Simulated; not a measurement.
Al₃As₂N (ordering on zincblende) by several functionals

All numbers come from a plane-wave code. The calculation is non-magnetic, and the structure need not be a phase that has been made.

The cell is Al₃As₂N, ordered on the zincblende lattice (P3m1) with 6 atoms a cell; cell and atoms were relaxed with r2SCAN. It is trigonal, P3m1 (No. 156); a = 3.717 Å, c = 9.197 Å in the conventional setting, 18.34 Å³ an atom. N has 4 Al at 1.88–2.20 Å; As has 4 Al at 2.36–2.42 Å; As has 4 Al at 2.37–2.43 Å; Al has 3 N at 2.20 Å and 1 As at 2.42 Å; Al has 4 As at 2.36–2.43 Å; Al has 1 N at 1.88 Å and 3 As at 2.37 Å.

```cif
data_structure
_symmetry_space_group_name_H-M 'P3m1'
_symmetry_Int_Tables_number 156
_cell_length_a 3.7167
_cell_length_b 3.7167
_cell_length_c 9.1972
_cell_angle_alpha 90.000
_cell_angle_beta 90.000
_cell_angle_gamma 120.000
_cell_volume 110.03
loop_
_atom_site_label
_atom_site_type_symbol
_atom_site_symmetry_multiplicity
_atom_site_Wyckoff_symbol
_atom_site_fract_x
_atom_site_fract_y
_atom_site_fract_z
_atom_site_occupancy
N1 N 1 a 0.00000 0.00000 0.99598 1
As1 As 1 b 0.33333 0.66667 0.31265 1
As2 As 1 c 0.66667 0.33333 0.68224 1
Al1 Al 1 b 0.33333 0.66667 0.04958 1
Al2 Al 1 c 0.66667 0.33333 0.41843 1
Al3 Al 1 a 0.00000 0.00000 0.79113 1
```

Band edges at fixed r2SCAN geometry:
```
  level   k mesh             gap (eV)  kind  edges  least direct gap (eV)        rough cost
    PBE  12×12×4  none (overlap 0.13)     –      –                      –   30 core-seconds
PBE+SOC  12×12×4  none (overlap 0.15)     –      –                      –  2.7 core-minutes
 r2SCAN  12×12×4                    0     –      –                      –   50 core-seconds
```
All runs use a smearing of 0.02 eV.
Wave cutoffs: 420 eV, 500 eV (r2SCAN).
Points off the special ones are mesh points or PBE's searched band edges, reused at the other levels.
Costs come from shared machines and give only the order; PBE's includes the band path. The runs had 4 threads of Arm Neoverse V2, with other jobs on the host.

With r2SCAN the gap closes, the bands meeting at Γ. PBE+SOC gives no gap: the lowest nominally empty band dips 0.15 eV below the top of the last filled one (its bottom at Γ–M (0.17 of the way from Γ), the top at Γ–A (0.50 of the way from Γ)), so the cell is a metal or semimetal at this level.

No level opens a gap, but no hybrid is among them, and semilocal functionals can close a real gap.

Only the levels marked +SOC include spin-orbit coupling.
